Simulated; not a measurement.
## Li, simple cubic: geometry optimisation

The calculation used DFT, revPBE, plane waves (420 eV) with PAW, scalar-relativistic. (PAW data from PBE, frozen cores regenerated.)

k-point mesh 11×11×11, Fermi-Dirac smearing 0.1 eV, no spin polarisation. Cell and atoms relax.

Starting structure:

```cif
data_structure
_symmetry_space_group_name_H-M 'P 1'
_symmetry_Int_Tables_number 1
_cell_length_a 2.8577
_cell_length_b 2.8577
_cell_length_c 2.8577
_cell_angle_alpha 90.000
_cell_angle_beta 90.000
_cell_angle_gamma 90.000
_cell_volume 23.34
loop_
_atom_site_label
_atom_site_type_symbol
_atom_site_fract_x
_atom_site_fract_y
_atom_site_fract_z
_atom_site_occupancy
Li1 Li 0.00000 0.00000 0.00000 1
```

Q: What cell does the relaxation end in?

A: Pm-3m with a = 2.776 Å; 21.40 Å³ per atom against 23.34 at the start (-8.3 %).

Q: How much energy does the relaxation gain?

A: 5.5 meV per atom.

The revPBE relaxation behind this needed 1.9 s of wall time on 2 threads (processor not recorded). The program was a development build.
